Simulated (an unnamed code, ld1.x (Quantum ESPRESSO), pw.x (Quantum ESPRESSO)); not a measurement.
## From atom to crystal: RRKJ potential for rhenium

```json
{
 "Element": "rhenium",
 "Generator": "ld1.x (Quantum ESPRESSO) 7.5",
 "Type": "norm-conserving RRKJ (Kleinman–Bylander form)",
 "Functional": "PBE",
 "Relativity": "scalar-relativistic",
 "Frozen core": "[Xe] 4f14",
 "Valence charge": "7",
 "Reference configuration": "5d6 6s1 6p0",
 "Partial waves": "6p (bound, empty): rc 2.65 bohr; 5d (bound): rc 2.00 bohr; 5f channel at -0.2 Ry: rc 2.40 bohr; 6s (bound): rc 2.85 bohr",
 "Local potential": "the s channel",
 "Core correction": "Bessel-smoothed model core, default radius (core density twice the valence density)",
 "rho0": "0.005"
}
```

Atomic tests: cutoffs needed: 30 Ry and 35 Ry (the cutoffs (Ry, on a coarse ladder) from which the occupation-weighted sum of valence levels, in a spherical-Bessel basis at the reference potential, stays within 10 and 1 mRy of its value at 400 Ry); ghost test: no extra level below or beside the all-electron valence levels (p, d, f, s tested) (spherical-Bessel basis up to 400 Ry, 20 bohr box); largest excitation error: -393 meV (all-electron minus pseudo) for 5d4 6s0 6p0, out of 7 test configurations.

Crystal test: bcc Re in pw.x 7.5, no spin, 15³ k-points, Fermi–Dirac smearing 0.01 Ry, cutoffs 50/200 Ry. The lattice is a test structure that the element need not adopt, and mesh and smearing are coarse.

pw.x input:

```
&control
  calculation='scf', prefix='x', pseudo_dir='./', outdir='./tmp', tstress=.true., disk_io='low'
/
&system
  ibrav=0, nat=1, ntyp=1, ecutwfc=50, ecutrho=200, nbnd=11,
  occupations='smearing', smearing='fd', degauss=0.01
/
&electrons
  conv_thr=1e-09, mixing_beta=0.4, electron_maxstep=70
/
ATOMIC_SPECIES
Re 1.0 Re.UPF
CELL_PARAMETERS angstrom
  -1.55640774 1.55640774 1.55640774
  1.55640774 -1.55640774 1.55640774
  1.55640774 1.55640774 -1.55640774
ATOMIC_POSITIONS crystal
Re 0.0000 0.0000 0.0000
K_POINTS automatic
15 15 15 0 0 0
```

```bash
pw.x < Re.scf.in > Re.scf.out
```

Task: How does the run end?

Result: It converges; the pressure is -1.26 GPa against 0.89 GPa from all-electron LAPW. The largest radius (2.85 bohr) exceeds half the bond length (2.55 bohr), so the spheres overlap, which is one possible source of error among others. The log shows:

```
     scf convergence threshold =      1.0E-09
     Exchange-correlation= PBE
     number of k points=   120  Fermi-Dirac smearing, width (Ry)=  0.0100
     iteration #  1     ecut=    50.00 Ry     beta= 0.40
     total energy              =     -54.26882843 Ry
     estimated scf accuracy    <       0.12495300 Ry
     iteration #  2     ecut=    50.00 Ry     beta= 0.40
     total energy              =     -54.26618733 Ry
     estimated scf accuracy    <       0.01887880 Ry
     iteration #  3     ecut=    50.00 Ry     beta= 0.40
     total energy              =     -54.26948730 Ry
     estimated scf accuracy    <       0.00022792 Ry
     iteration #  4     ecut=    50.00 Ry     beta= 0.40
     total energy              =     -54.26950721 Ry
     estimated scf accuracy    <       0.00007060 Ry
     iteration #  5     ecut=    50.00 Ry     beta= 0.40
     total energy              =     -54.26952305 Ry
     estimated scf accuracy    <       0.00000218 Ry
     iteration #  6     ecut=    50.00 Ry     beta= 0.40
     total energy              =     -54.26952340 Ry
     estimated scf accuracy    <       0.00000004 Ry
     iteration #  7     ecut=    50.00 Ry     beta= 0.40
     total energy              =     -54.26952341 Ry
     estimated scf accuracy    <       0.00000003 Ry
     iteration #  8     ecut=    50.00 Ry     beta= 0.40
     total energy              =     -54.26952342 Ry
     estimated scf accuracy    <          1.2E-09 Ry
     iteration #  9     ecut=    50.00 Ry     beta= 0.40
     the Fermi energy is    17.4394 ev
!    total energy              =     -54.26952342 Ry
     estimated scf accuracy    <          2.5E-11 Ry
     smearing contrib. (-TS)   =      -0.00527304 Ry
     The total energy is F=E-TS. E is the sum of the following terms:
     one-electron contribution =      14.65609190 Ry
     hartree contribution      =       0.45037387 Ry
     xc contribution           =     -39.05598285 Ry
     ewald contribution        =     -30.31473329 Ry
     convergence has been achieved in   9 iterations
          total   stress  (Ry/bohr**3)                   (kbar)     P=      -12.61
```

One of the runs behind this took 1.5 s (wall time) on one thread of Arm Neoverse V2. The machine was shared, so the time is rough.
